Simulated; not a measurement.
# Rb$_{2}$PdI$_{2}$Cl$_{4}$, a known structure type with other elements, at an estimated volume

```
CELL_PARAMETERS angstrom
-4.12959 4.12959 4.43059
4.12959 -4.12959 4.43059
4.12959 4.12959 -4.43059
ATOMIC_POSITIONS crystal
Cl 0.20430 0.20430 0.40860
Cl 0.20430 0.79570 0.00000
Cl 0.79570 0.79570 0.59140
Cl 0.79570 0.20430 0.00000
Rb 0.25000 0.75000 0.50000
Rb 0.75000 0.25000 0.50000
I 0.34730 0.34730 0.00000
I 0.65270 0.65270 0.00000
Pd 0.00000 0.00000 0.00000
```

Single point with PBE, no spin polarisation. Cutoff 420 eV, PAW datasets, 5×5×5 Γ-centred k mesh, fermi-dirac filling (width 0.042 eV).

**Question.** What do density and ELF say about some of the short contacts?

**Answer.** Cl–Pd at 2.39 Å: least valence density 0.53 e/Å³ and ELF 0.24 there. I–I at 2.71 Å: least valence density 0.49 e/Å³ and ELF 0.61 there. I–Pd at 3.08 Å: least valence density 0.19 e/Å³ and ELF 0.19 there. Both are smooth PAW fields, read partly inside the augmentation spheres.

**Question.** Is the cell too large or too small?

**Answer.** The pressure is -0.4 GPa (compression positive), so with the atoms held at these fractions the cell is close to zero pressure; the forces are large, so a full relaxation may end otherwise. The principal stresses -1.4, -1.4, 1.6 GPa differ, so its shape would change too.

**Question.** What is the formation energy?

**Answer.** -1.07 eV an atom against the elements' usual phases (free molecules for gases, crystals otherwise, with no correction for O₂ or N₂), so it is bound against them; other compounds may still compete. Relaxing would lower it.

**Question.** Metal or insulator? Give the gap.

**Answer.** The gap is 1.10 eV, indirect (the least direct gap found is 1.15 eV).

Origin: a known structure type with other elements, at an estimated volume, so it need not be a known compound. Caveats: no spin-orbit coupling, which can shift this gap by tenths of an eV.

Cost: the run behind this (9 atoms in its input) took 2.2 min on one thread (processor not recorded). The program was a development build.
